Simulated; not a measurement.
## BaS: levels along high-symmetry lines

```
Ba S
1.0
     0.00000    3.21305    3.21305
     3.21305    0.00000    3.21305
     3.21305    3.21305    0.00000
Ba S
1 1
Cartesian
  0.0000 0.0000 0.0000
  3.2130 3.2130 3.2130
```

Atom numbers follow the list: Ba1, S2.

The cell was built from the rocksalt type and relaxed in the same program, and has space group Fm-3m; it needn't be a known or the stable phase.

No spin–orbit coupling, which matters for the heavy atoms here.

Theory: DFT, r2SCAN, all-electron LAPW, scalar-relativistic.

The runs use a Γ-centred 12×12×12 k mesh, Fermi–Dirac smearing of 0.05 eV, basis error target 1 meV/atom, no spin polarisation.

Points in fractions of the reciprocal vectors of this cell: Γ (0, 0, 0), X (0.5, 0, 0.5), U (0.625, 0.25, 0.625), K (0.375, 0.375, 0.75), L (0.5, 0.5, 0.5), W (0.5, 0.25, 0.75). The path joins them by straight lines in the order Γ–X–U–K–Γ–L–W–X; legs that retrace an earlier one aren't tabulated. Energies are in eV from the top of the valence band.

Question: Metal or insulator at this level of theory?

Answer: An insulator or semiconductor: gap 2.58 eV, indirect from Γ to X (0.5, 0, 0.5).

Question: Tabulate bands 17 to 24, counted from the lowest band of the run, along the path.

Answer: 
```csv
k (1/Å),point,band 17,band 18,band 19,band 20,band 21,band 22,band 23,band 24
0.00,Γ,-11.39,-10.70,0.00,0.00,0.00,4.22,4.39,4.39
0.20,,-11.41,-10.42,-0.47,-0.04,-0.04,4.11,4.55,4.73
0.39,,-11.46,-10.12,-1.08,-0.12,-0.12,3.54,5.04,5.63
0.59,,-11.51,-10.14,-1.14,-0.15,-0.15,3.03,5.63,6.06
0.78,,-11.56,-10.43,-0.74,-0.13,-0.13,2.70,6.31,6.40
0.98,X,-11.58,-10.62,-0.47,-0.12,-0.12,2.58,6.55,6.69
1.05,,-11.57,-10.58,-0.48,-0.16,-0.14,2.63,6.60,6.74
1.12,,-11.57,-10.49,-0.48,-0.28,-0.20,2.79,6.77,6.88
1.19,,-11.56,-10.37,-0.48,-0.45,-0.30,3.03,7.04,7.07
1.25,,-11.54,-10.23,-0.65,-0.48,-0.42,3.35,6.71,7.20
1.32,U,-11.52,-10.10,-0.86,-0.54,-0.48,3.73,6.35,7.21
1.44,,-11.54,-10.02,-0.99,-0.57,-0.49,4.03,5.84,7.14
1.56,,-11.59,-9.97,-1.10,-0.56,-0.51,4.52,5.15,7.09
1.68,,-11.59,-9.97,-1.10,-0.56,-0.51,4.52,5.15,7.09
1.80,,-11.54,-10.02,-0.99,-0.57,-0.49,4.03,5.84,7.14
1.92,K,-11.52,-10.10,-0.86,-0.54,-0.48,3.73,6.35,7.21
2.13,,-11.46,-9.79,-1.35,-0.84,-0.45,5.12,5.39,6.35
2.34,,-11.42,-9.73,-1.43,-0.89,-0.36,4.70,5.54,5.82
2.54,,-11.39,-9.96,-1.05,-0.64,-0.20,4.34,4.91,5.30
2.75,,-11.39,-10.38,-0.39,-0.23,-0.06,4.32,4.52,4.63
2.96,Γ,-11.39,-10.70,0.00,0.00,0.00,4.22,4.39,4.39
3.13,,-11.40,-10.47,-0.24,-0.12,-0.12,4.36,4.53,4.53
3.30,,-11.41,-10.08,-0.77,-0.40,-0.40,4.42,4.95,4.95
3.47,,-11.42,-9.74,-1.30,-0.70,-0.70,4.71,5.59,5.59
3.64,,-11.42,-9.52,-1.67,-0.91,-0.91,5.26,6.37,6.37
3.81,L,-11.43,-9.44,-1.80,-0.98,-0.98,5.94,6.05,6.87
3.94,,-11.44,-9.50,-1.71,-0.95,-0.93,5.68,5.90,6.86
4.08,,-11.47,-9.65,-1.50,-0.85,-0.79,5.27,5.51,7.01
4.22,,-11.53,-9.84,-1.25,-0.69,-0.62,4.95,5.10,7.31
4.36,,-11.63,-9.99,-1.08,-0.51,-0.48,4.76,4.80,7.02
4.50,W,-11.72,-10.05,-1.03,-0.43,-0.43,4.70,4.70,6.90
4.60,,-11.67,-10.10,-0.95,-0.46,-0.38,4.03,5.43,6.86
4.69,,-11.63,-10.22,-0.74,-0.48,-0.30,3.45,6.19,6.77
4.79,,-11.60,-10.39,-0.48,-0.46,-0.22,2.99,6.69,6.94
4.89,,-11.58,-10.55,-0.48,-0.21,-0.14,2.69,6.62,6.83
4.99,X,-11.58,-10.62,-0.47,-0.12,-0.12,2.58,6.55,6.69
```

Kohn–Sham gaps of semilocal functionals usually fall short of measured ones.

Timing: the run behind this (2 atoms in its input) took 16 s (wall time) on one thread (processor not recorded). The program was a development build.
